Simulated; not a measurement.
What a trial cell of Be₃Se₂S relaxes into

Computed with an electronic-structure code, DFT PBE, scalar-relativistic, plane waves, PAW. Cutoff 420 eV, Gaussian smearing, Γ-centred meshes. Cell and atoms relax first on a coarse mesh, the cell is then made exact in the group found at 0.06 to 0.08 Å, and last on a converged mesh; the steps can't lower the symmetry of their start. No spin polarisation.

This trial cell of Be₃Se₂S was written down by chemical analogy (P6_3mc, No. 186). Its size is a guess.

```xyz
12
Lattice="3.5780 0.0000 0.0000 -1.7890 3.0986 0.0000 0.0000 0.0000 17.5300" Properties=species:S:1:pos:R:3 pbc="T T T"
Be    1.7890    1.0329   10.9563
Be    0.0000    2.0658   13.8780
Be    1.7890    1.0329   16.7995
Be    0.0000    2.0658    8.0345
Be    1.7890    1.0329    5.1130
Be    0.0000    2.0658    2.1913
Se    0.0000    2.0658   11.6867
Se    1.7890    1.0329   14.6083
Se    0.0000    2.0658    5.8433
Se    1.7890    1.0329    2.9217
S     0.0000    2.0658    0.0000
S     1.7890    1.0329    8.7650
```

Formation energies are uncorrected and refer to the elements' standard structures at the same level.

Question: Describe the relaxed structure.

Answer: The symmetry stays P6_3mc (No. 186). The volume per atom grows by 1.3 %, from 16.2 to 16.4 Å³. The shortest distance goes from 2.19 Å (Be–S and Be–Se) to 2.12 Å (Be–S). Conventional cell: a = 3.583 Å, c = 17.702 Å. Be on its first site is surrounded by 1 S at 2.12 Å and 3 Se at 2.22 Å; Be on its second site is surrounded by 4 Se at 2.21–2.24 Å; around Be on its third site lie 3 S at 2.17 Å and 1 Se at 2.26 Å; Se on its first site has 4 Be at 2.22–2.24 Å; around S lie 4 Be at 2.12–2.17 Å; 1 more site not described.

```cif
data_structure
_symmetry_space_group_name_H-M 'P 1'
_symmetry_Int_Tables_number 1
_cell_length_a 3.5831
_cell_length_b 3.5831
_cell_length_c 17.7018
_cell_angle_alpha 90.000
_cell_angle_beta 90.000
_cell_angle_gamma 120.000
_cell_volume 196.82
loop_
_atom_site_label
_atom_site_type_symbol
_atom_site_fract_x
_atom_site_fract_y
_atom_site_fract_z
_atom_site_occupancy
Be1 Be 0.66667 0.33333 0.61973 1
Be2 Be 0.33333 0.66667 0.79151 1
Be3 Be 0.66667 0.33333 0.96313 1
Be4 Be 0.33333 0.66667 0.46313 1
Be5 Be 0.66667 0.33333 0.29151 1
Be6 Be 0.33333 0.66667 0.11973 1
Se1 Se 0.33333 0.66667 0.66474 1
Se2 Se 0.66667 0.33333 0.83568 1
Se3 Se 0.33333 0.66667 0.33568 1
Se4 Se 0.66667 0.33333 0.16474 1
S1 S 0.33333 0.66667 0.00020 1
S2 S 0.66667 0.33333 0.50020 1
```

Question: How does it come out in energy, and is it a metal?

Answer:

* Energy over the elements: −0.865 eV/atom
* Gap on the 6×6×2 mesh of the 12-atom cell: 3.24 eV

The last run used Gaussian smearing of 0.02 eV. Kohn–Sham gaps at this level usually fall short of measured ones. The reference forms of S and Se are held partly by dispersion forces, which this level lacks. A structure relaxed within its symmetry needn't be a true minimum. Another cell of the same search, in Imm2, lies 14 meV/atom lower, so this cell isn't the stable form at this level.

Cost: 3 of the runs behind this (PBE cell relaxation; inputs of 6 to 12 atoms) took 9.5 to 53 s of wall time each, on one thread of Intel Xeon 6975P-C (Granite Rapids). Launch command: `dft run input.yaml --threads 1 --pin off --max-ram 2560MiB --backend cpu --events-out ev --progress --plain --runs-dir out`. The hosts were shared, and the program was a development build.
